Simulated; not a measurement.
Two free-standing sheets computed with an electronic-structure code: Sc₂CCl₂ (MXene monolayer, relaxed with r2SCAN, a = 3.438 Å); WSi₂P₄ (MoSi2N4-type monolayer, relaxed with r2SCAN, a = 3.469 Å). These are one-electron levels of isolated sheets against the vacuum level; interface dipoles and quasiparticle corrections are left out. The cells were built from prototypes, so some may not be known phases; spin polarisation is off.

| level | Sc₂CCl₂ valence top (eV) | Sc₂CCl₂ conduction bottom (eV) | WSi₂P₄ valence top (eV) | WSi₂P₄ conduction bottom (eV) |
| --- | --- | --- | --- | --- |
| PBE | -5.94 | -5.06 | -5.07 | -4.56 |
| r2SCAN | -6.16 | -4.98 | -5.20 | -4.63 |
| HSE06 | -6.42 | -4.71 | -5.33 | -4.54 |
| PBE0 | -6.78 | -4.37 | -5.62 | -4.26 |

Problem. Work out the band offsets of the pair with HSE06.

Solution. Valence offset: -5.33 − (-6.42) = 1.09 eV, with WSi₂P₄ on top. Conduction offset: |-4.71 − (-4.54)| = 0.17 eV, with Sc₂CCl₂ lower.

Problem. Which type of alignment is that, and where do carriers collect?

Solution. Type II: holes collect in WSi₂P₄ and electrons in Sc₂CCl₂, across an interlayer gap of -4.71 − (-5.33) = 0.62 eV. All levels in the table give this type.

Problem. What is the lattice mismatch?

Solution. (3.469 − 3.438)/3.438 = +0.9 %, small enough for a commensurate stack with little strain.

Problem. Do the edges of Sc₂CCl₂ straddle the water redox levels at pH 0, −4.44 and −5.67 eV?

Solution. The conduction bottom, -4.71 eV, lies 0.27 eV below H⁺/H₂, and the valence top, -6.42 eV, 0.75 eV below O₂/H₂O: no.

Spin-orbit coupling is left out, which matters wherever the heavy atoms make up the band edges.

The meshes of the hybrids are coarse, so their gaps aren't converged to the digits shown.

For some runs the program warns that the potential is rough where the density is thin, which bears on empty states near the vacuum.

Wall times with 5 to 7 atoms in the input: PBE band structure (2 runs), 4.2 to 6.1 s each; r2SCAN single point (2 runs), 7.4 to 11 s each; PBE relaxation (2 runs), 17 to 24 s each; r2SCAN relaxation (2 runs), 26 to 45 s each; PBE0 single point (2 runs), 84 s to 2.4 min each; HSE06 single point (2 runs), 84 s to 2.4 min each. They ran on 4 threads of AMD EPYC 9R45 (Zen 5) or Arm Neoverse V1. This isn't a like-for-like benchmark. The hosts were shared with other jobs. The program was a development build.
